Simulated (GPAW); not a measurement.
# CuO (P6_3/mmc) in GPAW: reference runs

Reference runs on CuO: the cell as given.

Program: GPAW 26.7.0. These are calculated values, not measurements. Logs are shortened: lines on timing, memory, paths and dates and some standing lists are left out, and cuts for length are marked. The log counts tension as positive stress, the text compression.

### 1 The crystal as given

The structure is hexagonal, space group P6_3/mmc (No. 194). Conventional cell: a = 3.180 Å, b = 3.180 Å, c = 4.431 Å, α = 90.00°, β = 90.00°, γ = 120.00°. Cu (site symmetry -3m) is surrounded by 6 O at 2.14 Å and 2 Cu at 2.22 Å. O (site symmetry -6m2) is surrounded by 6 Cu at 2.14 Å.

Measurements of this composition are mostly on another form, of space group No. 15.

### 2 Single point, PBE

Contents of run.py:

```python
from ase import Atoms
from ase.dft.bandgap import bandgap
from ase.io import write
from ase.units import Bohr, GPa
from gpaw import GPAW, PW
from gpaw.elf import elf_from_dft_calculation

atoms = Atoms(['Cu', 'Cu', 'O', 'O'],
              cell=[[3.1795331014, 0.0, 0.0],
                    [-1.5897665507, 2.753556438, 0.0],
                    [0.0, 0.0, 4.43149073]],
              scaled_positions=[[0.0, 0.0, 0.0],
                                [0.0, 0.0, 0.5],
                                [0.3333333333, 0.6666666667, 0.25],
                                [0.6666666667, 0.3333333333, 0.75]],
              pbc=True)

calc = GPAW(mode=PW(800),
            xc='PBE',
            kpts={'size': (10, 10, 6), 'gamma': True},
            occupations={'name': 'fermi-dirac', 'width': 0.05},
            nbands=33,
            convergence={'density': 1e-05, 'energy': 1e-05},
            maxiter=150,
            txt='gpaw.txt')
atoms.calc = calc
energy = atoms.get_potential_energy()
forces = atoms.get_forces()
stress = atoms.get_stress()
calc.write('gs.gpw')
write('result.traj', atoms)
print(f'Energy: {energy:.6f} eV')
print('Forces (eV/A):')
print(forces.round(4))
print('Stress (GPa):', (stress / GPa).round(3))
print('Fermi level:', round(calc.get_fermi_level(), 4), 'eV')
print(f'Gap: {bandgap(calc)[0]:.4f} eV, direct: {bandgap(calc, direct=True)[0]:.4f} eV')

# fields on the real-space grid
write('density.cube', atoms, data=calc.get_pseudo_density() * Bohr**3)
write('potential.cube', atoms, data=calc.get_electrostatic_potential())
write('elf.cube', atoms, data=elf_from_dft_calculation(calc).data)
```

Potentials or basis: GPAW PAW data sets (gpaw-data 1.2.1), pw.

Started as:

```
$ OMP_NUM_THREADS=1 python run.py
```

gpaw.txt:

```text
__  _  _
 | _ |_)|_||  |
 |__||  | ||/\| - 26.7.0

Input parameters:
  mode=PW(ecut=800.0),
  convergence={'density': 1e-05, 'energy': 1e-05},
  kpts=MonkhorstPack(size=(10, 10, 6), gamma=True),
  maxiter=150,
  nbands=33,
  occupations=Occupations(name='fermi-dirac', width=0.05),
  xc=XC(name='PBE')

Diagonalizing LCAO Hamiltonian
Converting LCAO to pw mode

            O

       Cu
         O

       Cu

Atoms  # Å, Bohr magnetons
|   | symbol |         x |        y |        z |    initial magnetic moments |
|---|--------|-----------|----------|----------|-----------------------------|
| 0 |     Cu |  0.000000 | 0.000000 | 0.000000 | ( 0.0000,  0.0000,  0.0000) |
| 1 |     Cu |  0.000000 | 0.000000 | 2.215745 | ( 0.0000,  0.0000,  0.0000) |
| 2 |      O | -0.000000 | 1.835704 | 1.107873 | ( 0.0000,  0.0000,  0.0000) |
| 3 |      O |  1.589767 | 0.917852 | 3.323618 | ( 0.0000,  0.0000,  0.0000) |

Unit cell  # Å
| periodic |         x |        y |        z |  lengths |     angles |
|----------|-----------|----------|----------|----------|------------|
|      yes |  3.179533 | 0.000000 | 0.000000 | 3.179533 |  90.000000 |
|      yes | -1.589767 | 2.753556 | 0.000000 | 3.179533 |  90.000000 |
|      yes |  0.000000 | 0.000000 | 4.431491 | 4.431491 | 120.000000 |

Number of symmetries: 12
Symmetry operations  # r_c * U_cc + t_c -> r_c
|    | kind |            matrix            |
|----|------|------------------------------|
|  0 |  σ   |  1, 1, 0,  0,-1, 0,  0, 0, 1 |
|  1 |  S6  |  1, 1, 0, -1, 0, 0,  0, 0,-1 |
|  2 |  E   |  1, 0, 0,  0, 1, 0,  0, 0, 1 |
|  3 |  C2  |  1, 0, 0, -1,-1, 0,  0, 0,-1 |
|  4 |  C2  |  0, 1, 0,  1, 0, 0,  0, 0,-1 |
|  5 |  C3  |  0, 1, 0, -1,-1, 0,  0, 0, 1 |
|  6 |  S6  |  0,-1, 0,  1, 1, 0,  0, 0,-1 |
|  7 |  σ   |  0,-1, 0, -1, 0, 0,  0, 0, 1 |
|  8 |  σ   | -1, 0, 0,  1, 1, 0,  0, 0, 1 |
|  9 |  i   | -1, 0, 0,  0,-1, 0,  0, 0,-1 |
| 10 |  C3  | -1,-1, 0,  1, 0, 0,  0, 0, 1 |
| 11 |  C2  | -1,-1, 0,  0, 1, 0,  0, 0,-1 |

BZ-sampling:
  Number of BZ points: 600
  Number of IBZ points: 72

  Monkhorst-Pack size: [10, 10, 6]
  Monkhorst-Pack shift: [0.05, 0.05, 0.08333333333333333]

K-points  # in reciprocal-cell coordinates
|     |                                coordinates |     weight |
|-----|--------------------------------------------|------------|
|   0 | (  0.00000000,   0.00000000,   0.00000000) | 0.00166667 |
|   1 | (  0.00000000,   0.00000000,   0.16666667) | 0.00333333 |
|   2 | (  0.00000000,   0.00000000,   0.33333333) | 0.00333333 |
|   3 | (  0.00000000,   0.00000000,   0.50000000) | 0.00166667 |
|   4 | (  0.10000000,   0.00000000,  -0.33333333) | 0.01000000 |
|   5 | (  0.10000000,   0.00000000,  -0.16666667) | 0.01000000 |
|   6 | (  0.10000000,   0.00000000,   0.00000000) | 0.01000000 |
|   7 | (  0.10000000,   0.00000000,   0.16666667) | 0.01000000 |
|   8 | (  0.10000000,   0.00000000,   0.33333333) | 0.01000000 |
|   9 | (  0.10000000,   0.00000000,   0.50000000) | 0.01000000 |
| ... |                                            |            |
|  71 | (  0.50000000,   0.50000000,   0.50000000) | 0.00500000 |

Plane wave coefficients: 2019
Cutoff: 800.0 eV

Spin-components: 1 (collinear spins)
Bands:           33
Projectors:      22
Spin-degeneracy: 2
Datatype:        complex128

Parallelization:
  kpt:    1
  domain: 1
  band:   1

Density:
  Valence electrons: 34.0
  Components: 1
  Grid points: [21 21 30]
  Charge: 0.0  # |e|

Potential:
  Grid points: [21 21 30]

species:
  Cu:
    name:    Copper
    Z:       29.0
    valence: 11
    core:    18
    charge:  0.0  # [|e|]
    compensation charges:
      type: gauss
      rc: 0.33  # [Å]
      lmax: 2
    cutoffs:
      filter: 2.06  # [Å]
      core: 2.43  # [Å]
    projectors
    | kind |    occ | energy [eV] | rcut [Å] |
    |------|--------|-------------|----------|
    |   4s |  1.000 |      -4.609 |    1.164 |
    |   4p |  0.000 |      -0.698 |    1.164 |
    |   3d | 10.000 |      -5.039 |    1.058 |
    |    s |        |      22.603 |    1.164 |
    |    p |        |      26.513 |    1.164 |
    |    d |        |      22.172 |    1.058 |

    Using partial waves for Cu as LCAO basis

  O:
    name:    Oxygen
    Z:       8.0
    valence: 6
    core:    2
    charge:  0.0  # [|e|]
    compensation charges:
      type: gauss
      rc: 0.21  # [Å]
      lmax: 2
    cutoffs:
      filter: 1.17  # [Å]
      core: 0.83  # [Å]
    projectors
    | kind |    occ | energy [eV] | rcut [Å] |
    |------|--------|-------------|----------|
    |   2s |  2.000 |     -23.961 |    0.688 |
    |   2p |  4.000 |      -9.029 |    0.598 |
    |    s |        |       3.251 |    0.688 |
    |    p |        |      18.182 |    0.598 |
    |    d |        |       0.000 |    0.619 |

    Using partial waves for O as LCAO basis

Reference energy: -94124.608285  # eV

eigensolver:
  PPCG
  Converge bands: occupied
  niter=2

density mixing:
  MSR1-Mixer
  Pratt-step length: 0.05
  Maximum mixing coefficient: 0.75
  Old densities: 10
  SVD Regularization: 0.005
  Good broyden scale: 1.0
  Trust region scale: 1.0
  Backstep threshold: 4.0
  History deletion threshold: 6.0
  Fourier metric: weight=20.0, sigma=0.015

occupation numbers:
  Fermi-Dirac:
    width: 0.0500  # eV

poisson solver:
  ecut: 6400.0  # eV

xc functional:
  name: PBE with 2 nearest neighbor stencil

convergence criteria:
[... 6 lines left out ...]
|iter     | |      energy | eigst |  dens |
|---------|-|-------------|-------|-------|
|iter:   1| |  -23.988377 | +0.10 |       |
|iter:   2| |  -21.586696 | -1.84 | -0.89 |
|iter:   3| |  -18.537747 | -1.23 | -0.98 |
|iter:   4| |  -18.444065 | -2.91 | -1.56 |
|iter:   5| |  -18.428812 | -3.03 | -1.75 |
|iter:   6| |  -18.430266 | -3.46 | -2.11 |
|iter:   7| |  -18.411417 | -3.96 | -2.11 |
|iter:   8| |  -18.411405 | -5.91 | -2.88 |
|iter:   9| |  -18.411408c| -5.92 | -3.14 |
|iter:  10| |  -18.411408c| -7.89c| -4.20 |
|iter:  11| |  -18.411407c| -8.33c| -4.59 |
|iter:  12| |  -18.411407c| -9.05c| -5.42c|

Converged in 12 steps
Energy contributions relative to reference atoms: (reference = -94124.608285)

Energy contributions:
  Kinetic:           6.723006
  Coulomb:         -10.553502
  Zero:              0.598107
  External:          0.000000
  Xc:              -15.165182
  Entropy:          -0.027671
  Spinorbit:         0.000000
  ----------------------------
  Free energy:     -18.425242
  Extrapolated:    -18.411407

dipole moment: (-6.851425, -11.867017, -9.549210)  # |e|*Ang

Fermi level: 6.582
Eigenvalues  # (at kpt = [0.000, 0.000, 0.000])
| band index |      eig [eV] | occ [0-2] |
|------------|---------------|-----------|
|          0 |       -12.640 |     2.000 |
|        ... |               |           |
|          8 |         4.070 |     2.000 |
|          9 |         4.070 |     2.000 |
|         10 |         4.366 |     2.000 |
|         11 |         4.366 |     2.000 |
|         12 |         4.986 |     2.000 |
|         13 |         5.126 |     2.000 |
[... 8 lines left out ...]
|         22 |        18.821 |     0.000 |
|         23 |        24.268 |     0.000 |
|        ... |               |           |
|         32 |        31.536 |     0.000 |

No gap
No difference between direct/indirect transitions

Forces  # eV/Ang
|        x |       y |        z |
|----------|---------|----------|
| -0.00000 | 0.00000 |  0.00000 |  # Cu   0
| -0.00000 | 0.00000 |  0.00000 |  # Cu   1
|  0.00000 | 0.00000 |  0.00000 |  # O    2
| -0.00000 | 0.00000 | -0.00000 |  # O    3

Stress tensor  # eV/Ang^3
|         x |         y |         z |
|-----------|-----------|-----------|
|  0.051797 | -0.000000 |  0.000000 |
| -0.000000 |  0.051797 |  0.000000 |
|  0.000000 |  0.000000 | -0.244908 |

# Writing to gs.gpw (mode='')
```

Wall time 2 min (1 thread of Arm Neoverse V1, shared host); peak memory 0.27 GiB.

Results:

| Item | Value |
| --- | --- |
| Free energy | -18.4252 eV |
| Pressure | 7.5 GPa |
| Band gap on the k mesh | none (metal or under the smearing width) |

Stress tensor (GPa, compression positive):
```
-8.30  0.00  0.00
 0.00 -8.30  0.00
 0.00  0.00 39.24
```

Caveat: with this Cu data set, volumes or pressures lay over 1.5 % or 2 GPa off other programs in two to four cells of ten; the run has no spin polarisation; semilocal functionals often make such compounds metallic where correlation or magnetic order opens a gap, which also shifts bond lengths. With open d or f shells a metallic result of PBE can be an artefact of self-interaction; +U or a hybrid may open a gap.
